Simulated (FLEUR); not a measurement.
# Anisotropy of 4 ML Fe on W(110), 3 substrate layers with FLEUR

One state of 4 ML Fe on W(110), 3 substrate layers is converged without symmetry. Force theorems then give its anisotropy.

Calculated with FLEUR MaX-R8.1; PBE; all-electron FLAPW film, Dirac cores, scalar-relativistic bands.

**1. Set-up**

The cell holds 7 atoms: 3 W and 4 Fe. Cell: a = 2.741 Å, b = 2.741 Å, c = 26.281 Å, α = 90.0°, β = 90.0°, γ = 109.5°. Pseudomorphic film, hard-sphere layer spacings, unrelaxed. Vacuum lies along c.

As a file:

```
W Fe
1.0
     1.58234   -2.23777    0.00000
     1.58234    2.23777    0.00000
     0.00000    0.00000   26.28055
W Fe
3 4
Direct
  0.00000 0.00000 0.26636
  0.50000 0.50000 0.35151
  0.00000 0.00000 0.43666
  0.50000 0.50000 0.51566
  0.00000 0.00000 0.58832
  0.50000 0.50000 0.66098
  0.00000 0.00000 0.73364
```

It is built of layers of W (space group 229) and Fe (space group 229).

**2. Reference state**

The force theorems are single passes in this state's potential, so it has to be converged first.

No symmetry is used, so that later steps may turn the spins freely; k and −k are joined. FLEUR takes the sheet as a true film: the images along c are dropped, heights are typed in bohr, and the vacuum on both sides is semi-infinite. inpgen writes inp.xml from crystal.txt; cutoffs, mixing, functional, smearing and local orbitals are then set in the file. The k list scf (kpts.xml, not shown) is a Γ-centred 10×10×1 mesh; where the ranks do not divide the number of points, some are split in two of half the weight.

Input file inp.xml:

```
<?xml version="1.0" encoding="UTF-8" standalone="no"?>
<fleurInput fleurInputVersion="0.39">
   <comment>
      Fe4W3
   </comment>
   <calculationSetup>
      <cutoffs Kmax="3.68" Gmax="11.0" GmaxXC="11.0" numbands="0"/>
      <scfLoop itmax="150" minDistance="0.00002" maxIterBroyd="15" imix="Anderson" alpha="0.03" precondParam="0.0" spinf="2.0" sdNocoIR="T"/>
      <coreElectrons ctail="F" frcor="F" kcrel="0" coretail_lmax="0"/>
      <xcFunctional name="pbe" relativisticCorrections="F"/>
      <magnetism jspins="2" l_noco="F" l_ss="F">
         <qss>0.0 0.0 0.0</qss>
         <mtNocoParams l_mperp="F" l_mtNocoPot="F" l_relaxSQA="F" mag_mixing_scheme="0" mix_RelaxWeightOffD="1.0" l_constrained="F" mix_constr="1.0"/>
         <sourceFreeMag l_sourceFree="F" l_scaleMag="F" mag_scale="1.0"/>
      </magnetism>
      <soc l_soc="F" theta="0.0" phi="0.0" spav="F"/>
      <expertModes spex="0" secvar="F"/>
      <geometryOptimization l_f="F" forcealpha="1.0" forcemix="BFGS" epsdisp="0.00001" epsforce="0.00001"/>
      <ldaU l_linMix="F" mixParam="0.05" spinf="1.0"/>
   </calculationSetup>
   <cell>
      <bzIntegration valenceElectrons="106.0" mode="hist" fermiSmearingEnergy="0.00183747">
         <kPointListSelection listName="scf"/>
         <xi:include xmlns:xi="http://www.w3.org/2001/XInclude" href="kpts.xml"> </xi:include>
      </bzIntegration>
      <xi:include xmlns:xi="http://www.w3.org/2001/XInclude" href="sym.xml"> </xi:include>
      <filmLattice scale="1.0" dVac="28.93" dTilda="31.43">
         <bravaisMatrixFilm>
            <row-1>    2.9901986846301867    -4.2287799887506399</row-1>
            <row-2>    2.9901986846301867     4.2287799887506399</row-2>
         </bravaisMatrixFilm>
         <vacuumEnergyParameters vacuum="1" spinUp="-.25" spinDown="-.25"/>
         <vacuumEnergyParameters vacuum="2" spinUp="-.25" spinDown="-.25"/>
      </filmLattice>
   </cell>
   <atomSpecies>
      <species name="Tungsten (W)" element="W" atomicNumber="74">
         <mtSphere radius="2.46" gridPoints="813" logIncrement="0.016"/>
         <atomicCutoffs lmax="10" lnonsphr="8"/>
         <electronConfig flipSpins="F">
            <coreConfig>(1s1/2) (2s1/2) (2p1/2) (2p3/2) (3s1/2) (3p1/2) (3p3/2) (4s1/2) (3d3/2) (3d5/2) (4p1/2) (4p3/2) (4d3/2) (4d5/2) (4f5/2) (4f7/2)</coreConfig>
            <valenceConfig>(5s1/2) (5p1/2) (5p3/2) (6s1/2) (5d3/2) (5d5/2)</valenceConfig>
            <stateOccupation state="(5d3/2)" spinUp="0.800000" spinDown="0.800000"/>
            <stateOccupation state="(5d5/2)" spinUp="1.200000" spinDown="1.200000"/>
         </electronConfig>
         <energyParameters s="6" p="6" d="5" f="5"/>
         <lo type="SCLO" l="0" n="5" eDeriv="0"/>
         <lo type="SCLO" l="1" n="5" eDeriv="0"/>
      </species>
      <species name="Iron (Fe) 2.800" element="Fe" atomicNumber="26">
         <mtSphere radius="2.23" gridPoints="737" logIncrement="0.016"/>
         <atomicCutoffs lmax="8" lnonsphr="6"/>
         <electronConfig flipSpins="F">
            <coreConfig>(1s1/2) (2s1/2) (2p1/2) (2p3/2)</coreConfig>
            <valenceConfig>(3s1/2) (3p1/2) (3p3/2) (4s1/2) (3d3/2) (3d5/2)</valenceConfig>
            <stateOccupation state="(3d3/2)" spinUp="1.4" spinDown="1.0"/>
            <stateOccupation state="(3d5/2)" spinUp="3.0" spinDown="0.6"/>
         </electronConfig>
         <energyParameters s="4" p="4" d="3" f="4"/>
         <lo type="SCLO" l="0" n="3" eDeriv="0"/>
         <lo type="SCLO" l="1" n="3" eDeriv="0"/>
      </species>
   </atomSpecies>
   <atomGroups>
      <atomGroup species="Tungsten (W)">
         <filmPos label="                   1">.0000000000 .0000000000 -11.6034234243</filmPos>
         <force calculate="T" relaxXYZ="TTT"/>
         <nocoParams  alpha="0.0" beta="0.0"/>
      </atomGroup>
      <atomGroup species="Tungsten (W)">
         <filmPos label="                   2">1.000/2.000 1.000/2.000 -7.3746149234</filmPos>
         <force calculate="T" relaxXYZ="TTT"/>
         <nocoParams  alpha="0.0" beta="0.0"/>
      </atomGroup>
      <atomGroup species="Tungsten (W)">
         <filmPos label="                   3">.0000000000 .0000000000 -3.1458064225</filmPos>
         <force calculate="T" relaxXYZ="TTT"/>
         <nocoParams  alpha="0.0" beta="0.0"/>
      </atomGroup>
      <atomGroup species="Iron (Fe) 2.800">
         <filmPos label="                   4">1.000/2.000 1.000/2.000 .7775743359</filmPos>
         <force calculate="T" relaxXYZ="TTT"/>
         <nocoParams  alpha="0.0" beta="0.0"/>
      </atomGroup>
      <atomGroup species="Iron (Fe) 2.800">
         <filmPos label="                   5">.0000000000 .0000000000 4.3861906987</filmPos>
         <force calculate="T" relaxXYZ="TTT"/>
         <nocoParams  alpha="0.0" beta="0.0"/>
      </atomGroup>
      <atomGroup species="Iron (Fe) 2.800">
         <filmPos label="                   6">1.000/2.000 1.000/2.000 7.9948070615</filmPos>
         <force calculate="T" relaxXYZ="TTT"/>
         <nocoParams  alpha="0.0" beta="0.0"/>
      </atomGroup>
      <atomGroup species="Iron (Fe) 2.800">
         <filmPos label="                   7">.0000000000 .0000000000 11.6034234243</filmPos>
         <force calculate="T" relaxXYZ="TTT"/>
         <nocoParams  alpha="0.0" beta="0.0"/>
      </atomGroup>
   </atomGroups>
   <output dos="F" band="F" slice="F">
      <bandDOS minEnergy="-.5*Htr" maxEnergy="0.5*Htr" sigma="0.015" storeEVData="T"/>
      <plotting iplot="0" polar="F">
         <plot TwoD="T" vec1="  1.0  0.0  0.0" vec2="  0.0  1.0  0.0" vec3="  0.0  0.0  1.0" zero="  0.0  0.0 -0.5" file="plot"/>
      </plotting>
      <moessbauerParams electricFieldGradient="F" isomerShift="F" coreHyperfine="F" valenceHyperfine="F"/>
   </output>
</fleurInput>
```

Input file crystal.txt:

```
Fe4W3
&input film=T cartesian=F /
1.58234500000  -2.23777400000  0.00000000000
1.58234500000  2.23777400000  0.00000000000
0.00000000000  0.00000000000  1.00000000000
1.8897261246
1.0 1.0 1.0

7
74 0.00000000000  0.00000000000  -11.60342342426
74 0.50000000000  0.50000000000  -7.37461492336
74 0.00000000000  0.00000000000  -3.14580642246
26 0.50000000000  0.50000000000  0.77757433586 : 2.800
26 0.00000000000  0.00000000000  4.38619069866 : 2.800
26 0.50000000000  0.50000000000  7.99480706146 : 2.800
26 0.00000000000  0.00000000000  11.60342342426 : 2.800

&kpt div1=10 div2=10 div3=1 gamma=T /
```

Launch:

```console
OMP_NUM_THREADS=1 inpgen -f crystal.txt -nosym -noco > inpgen.log  # inp.xml is then edited as shown
OMP_NUM_THREADS=1 mpirun -n 4 fleur_MPI > fleur.log
```

The program printed:

```text
Welcome to FLEUR        (www.flapw.de)
      MaX-Release 8.1          (www.max-centre.eu)

 ========== k-point set info ==========
 Selected k-point list: scf
 k-point list type: mesh
 0 x 0 x 0
 Number of k points: 52

 ------------Calculation Setup---------------------------
 Number of MPI-tasks      :            4
 Number of PE/node        :            4
 Number of OMP-threads    :            1
 k-points in parallel     :            4
 pe's per k-point         :            1
 No of k-point loops      :           13
 Eigenvalue solver        :       lapack
 Number of basis functions:          735
 Approximate size of matrices (H+S) per k-point:         0.016 GB
 --------------------------------------------------------
 Iteration:     1   Distance:      50.95904789 me/bohr^3
 Iteration:     2   Distance:     101.53808944 me/bohr^3
 Iteration:     3   Distance:      76.45639089 me/bohr^3
 Iteration:     4   Distance:      34.13701947 me/bohr^3
 Iteration:     5   Distance:      32.85878567 me/bohr^3
 Iteration:     6   Distance:      50.84368088 me/bohr^3
 Iteration:     7   Distance:      41.69425199 me/bohr^3
 Iteration:     8   Distance:      42.00711322 me/bohr^3
 Iteration:     9   Distance:      38.33735175 me/bohr^3
 Iteration:    10   Distance:      26.33674876 me/bohr^3
[... 78 iterations left out ...]
 Iteration:    89   Distance:       0.00015516 me/bohr^3
 Iteration:    90   Distance:       0.00019247 me/bohr^3
 Iteration:    91   Distance:       0.00015048 me/bohr^3
 Iteration:    92   Distance:       0.00009646 me/bohr^3
 Iteration:    93   Distance:       0.00013344 me/bohr^3
 Iteration:    94   Distance:       0.00007830 me/bohr^3
 Iteration:    95   Distance:       0.00002879 me/bohr^3
 Iteration:    96   Distance:       0.00002837 me/bohr^3
 Iteration:    97   Distance:       0.00007512 me/bohr^3
 Iteration:    98   Distance:       0.00001086 me/bohr^3

 ********************************************************************
 Run finished successfully
 Stop message:
   all done
 ********************************************************************

--- out.xml (last complete iteration) ---
<iteration numberForCurrentRun="   98" overallNumber="   98">
         [... left out ...]
         <bandgap value="0.0000000000" units="eV"/>
         <sumValenceSingleParticleEnergies value="-134.7560528066" units="Htr"/>
         <FermiEnergy value="-0.1556641425" units="Htr"/>
         <valenceDensity>
            <mtCharges spin="1">
               <mtCharge atomType="1" total="5.9098817" s="1.1970987" p="3.0948053" d="1.5959555" f="0.0180877"/>
               <mtCharge atomType="2" total="5.9750474" s="1.1949350" p="3.1342739" d="1.6152860" f="0.0252566"/>
               <mtCharge atomType="3" total="5.8934680" s="1.1933744" p="3.1178898" d="1.5526124" f="0.0240760"/>
               <mtCharge atomType="4" total="8.4997672" s="1.1658232" p="3.1326617" d="4.1917724" f="0.0075979"/>
               <mtCharge atomType="5" total="8.6205577" s="1.1595305" p="3.1123825" d="4.3391952" f="0.0073318"/>
               <mtCharge atomType="6" total="8.6363442" s="1.1561313" p="3.1102576" d="4.3604764" f="0.0073351"/>
               <mtCharge atomType="7" total="8.6856807" s="1.1608473" p="3.0832369" d="4.4356762" f="0.0045924"/>
            </mtCharges>
            <mtCharges spin="2">
               <mtCharge atomType="1" total="5.8819433" s="1.1964778" p="3.0884495" d="1.5755369" f="0.0176139"/>
               <mtCharge atomType="2" total="5.9660536" s="1.1952652" p="3.1345476" d="1.6056368" f="0.0253092"/>
               <mtCharge atomType="3" total="5.9998597" s="1.1980888" p="3.1319309" d="1.6416668" f="0.0233732"/>
               <mtCharge atomType="4" total="6.0979361" s="1.1597783" p="3.1526594" d="1.7775805" f="0.0064898"/>
               <mtCharge atomType="5" total="5.9265883" s="1.1602628" p="3.1435431" d="1.6163495" f="0.0052627"/>
               <mtCharge atomType="6" total="5.9152405" s="1.1606177" p="3.1420844" d="1.6062217" f="0.0051611"/>
               <mtCharge atomType="7" total="5.7637676" s="1.1535790" p="3.0847758" d="1.5214657" f="0.0032518"/>
            </mtCharges>
            <spinDependentCharge spin="1" total="58.2603598" interstitial="5.8946731" mtSpheres="52.2207470" vacuum1="0.0551796" vacuum2="0.0897601"/>
            <spinDependentCharge spin="2" total="47.7396404" interstitial="6.0641561" mtSpheres="41.5513891" vacuum1="0.0377845" vacuum2="0.0863107"/>
            <totalCharge value="106.0000001984"/>
         </valenceDensity>
         [... left out ...]
         <allElectronCharges>
            <spinDependentCharge spin="1" total="168.2603598" interstitial="5.9069024" mtSpheres="162.2085178" vacuum1="0.0551796" vacuum2="0.0897601"/>
            <spinDependentCharge spin="2" total="157.7396404" interstitial="6.0764155" mtSpheres="151.5391298" vacuum1="0.0377845" vacuum2="0.0863107"/>
            <totalCharge value="326.0000002361"/>
         </allElectronCharges>
         <magneticMomentsInMTSpheres units="muBohr">
            <globalMagMoment atomType="1" vec="0.00000   0.00000   0.02793"/>
            <localMagMoment atomType="1" vec="0.00000   0.00000   0.02793"/>
            <globalMagMoment atomType="2" vec="0.00000   0.00000   0.00899"/>
            <localMagMoment atomType="2" vec="0.00000   0.00000   0.00899"/>
            <globalMagMoment atomType="3" vec="0.00000   0.00000  -0.10635"/>
            <localMagMoment atomType="3" vec="0.00000   0.00000  -0.10635"/>
            <globalMagMoment atomType="4" vec="0.00000   0.00000   2.40183"/>
            <localMagMoment atomType="4" vec="0.00000   0.00000   2.40183"/>
            <globalMagMoment atomType="5" vec="0.00000   0.00000   2.69397"/>
            <localMagMoment atomType="5" vec="0.00000   0.00000   2.69397"/>
            <globalMagMoment atomType="6" vec="0.00000   0.00000   2.72110"/>
            <localMagMoment atomType="6" vec="0.00000   0.00000   2.72110"/>
            <globalMagMoment atomType="7" vec="0.00000   0.00000   2.92191"/>
            <localMagMoment atomType="7" vec="0.00000   0.00000   2.92191"/>
         </magneticMomentsInMTSpheres>
         <moessbauerParams unitsHFF="kG" unitsIS="e/bohr^3" unitsEFG="Htr/bohr^2">
         </moessbauerParams>
         <totalEnergy value="   -53589.5213956554" units="Htr">
            <sumOfEigenvalues value="   -32810.1375644610">
[... rest left out ...]
```

Wall time 30 min (4 MPI ranks of Arm Neoverse V2, shared host); peak memory 1.7 GiB.

Spin moment in the muffin-tin sphere by atom:

```csv
atom,spin moment in the muffin-tin sphere (μB)
W1,0.03
W2,0.01
W3,-0.11
Fe4,2.40
Fe5,2.69
Fe6,2.72
Fe7,2.92
```

Read from the output:

```
free energy                                                       : -1458245.2143 eV
program's band gap on this mesh (in a metal only a level spacing) : 0 eV
magnetization                                                     : 10.52 μB
final state                                                       : ferromagnetic, with opposed induced moments
```

After 98 cycles the largest moment stands at 2.92 μB.

**3. Energy against the direction of the moments, rung 1**

Anisotropy is a small difference, so it is taken from sums over occupied states at a frozen potential, where most errors cancel.

One pass with spin–orbit coupling for each direction, from the saved density. The k list mae (kpts.xml, not shown) is a Γ-centred 16×16×1 mesh.

Changes to inp.xml since step 2:

```diff
@@ -6,4 +6,4 @@
    <calculationSetup>
-      <cutoffs Kmax="3.68" Gmax="11.0" GmaxXC="11.0" numbands="0"/>
-      <scfLoop itmax="150" minDistance="0.00002" maxIterBroyd="15" imix="Anderson" alpha="0.03" precondParam="0.0" spinf="2.0" sdNocoIR="T"/>
+      <cutoffs Kmax="3.68" Gmax="11.0" GmaxXC="11.0" numbands="218"/>
+      <scfLoop itmax="1" minDistance="0.00002" maxIterBroyd="15" imix="Anderson" alpha="0.03" precondParam="0.0" spinf="2.0" sdNocoIR="T"/>
       <coreElectrons ctail="F" frcor="F" kcrel="0" coretail_lmax="0"/>
@@ -15,3 +15,3 @@
       </magnetism>
-      <soc l_soc="F" theta="0.0" phi="0.0" spav="F"/>
+      <soc l_soc="T" theta="0.0" phi="0.0" spav="F"/>
       <expertModes spex="0" secvar="F"/>
@@ -22,3 +22,3 @@
       <bzIntegration valenceElectrons="106.0" mode="hist" fermiSmearingEnergy="0.00183747">
-         <kPointListSelection listName="scf"/>
+         <kPointListSelection listName="mae"/>
          <xi:include xmlns:xi="http://www.w3.org/2001/XInclude" href="kpts.xml"> </xi:include>
@@ -107,2 +107,5 @@
    </output>
+   <forceTheorem>
+      <MAE theta="0.0 1.5707963 1.5707963" phi="0.0 0.0 1.5707963"/>
+   </forceTheorem>
 </fleurInput>
```

Launch:

```console
OMP_NUM_THREADS=1 mpirun -n 4 fleur_MPI -warn_only > fleur.log
```

The program printed:

```text
[banner, memory and clock lines left out]
Welcome to FLEUR        (www.flapw.de)
      MaX-Release 8.1          (www.max-centre.eu)

 ========== k-point set info ==========
 Selected k-point list: mae
 k-point list type: mesh
 0 x 0 x 0
 Number of k points: 256

 [... set-up left out ...]
 ********************************************************************
 Run finished successfully
 Stop message:
   Forcetheorem MAE
 ********************************************************************

--- out.xml (force theorem) ---
<Forcetheorem_MAE Angles="3" units="Htr">
            <Angle theta="0.0000000" phi="0.0000000" ev-sum="-134.846201899"/>
            <Angle theta="1.5707963" phi="0.0000000" ev-sum="-134.846201441"/>
            <Angle theta="1.5707963" phi="1.5707963" ev-sum="-134.846230446"/>
         </Forcetheorem_MAE>
```

The job ended after 7.1 min (4 MPI ranks; peak memory 3.4 GiB).

Anisotropy energies, by row:

```csv
axis,x,y,z,band energy less the first axis' (meV a cell)
z,0,0,1,0
x,1,0,0,0.01246
y,0,1,0,-0.7768
```

Shape anisotropy is not in these numbers.

**4. Anisotropy by the force theorem, rung 2**

A second rung shows how far the first can be trusted.

The k list mae (kpts.xml, not shown) is a Γ-centred 25×25×1 mesh.

inp.xml is that of step 3.

The program printed:

```text
[banner, memory and clock lines left out]
Welcome to FLEUR        (www.flapw.de)
      MaX-Release 8.1          (www.max-centre.eu)

 ========== k-point set info ==========
 Selected k-point list: mae
 k-point list type: mesh
 0 x 0 x 0
 Number of k points: 628

 [... set-up left out ...]
 ********************************************************************
 Run finished successfully
 Stop message:
   Forcetheorem MAE
 ********************************************************************

--- out.xml (force theorem) ---
<Forcetheorem_MAE Angles="3" units="Htr">
            <Angle theta="0.0000000" phi="0.0000000" ev-sum="-134.846357983"/>
            <Angle theta="1.5707963" phi="0.0000000" ev-sum="-134.846350745"/>
            <Angle theta="1.5707963" phi="1.5707963" ev-sum="-134.846399191"/>
         </Forcetheorem_MAE>
```

The job ended after 18 min (4 MPI ranks; peak memory 7 GiB).

Anisotropy energies, by row:

```csv
axis,x,y,z,band energy less the first axis' (meV a cell)
z,0,0,1,0
x,1,0,0,0.197
y,0,1,0,-1.121
```

[end of part 1 of 2]

[Logs and program files are shortened in this print: banners, set-up blocks, solver, clock and traceback lines can be left out without a mark of their own.]

[Logs are printed without paths, hosts, clocks, repeated set-up lines and the standing remarks that a program may print on its own settings, such as how far it seeks lower states.]

[Hosts, paths, dates, database ids (printed as entryN), source tags and the programs' standing remarks are cut or masked in the printed files.]

[Where a cell is said to come from a database of computed structures, the database is the Materials Project.]
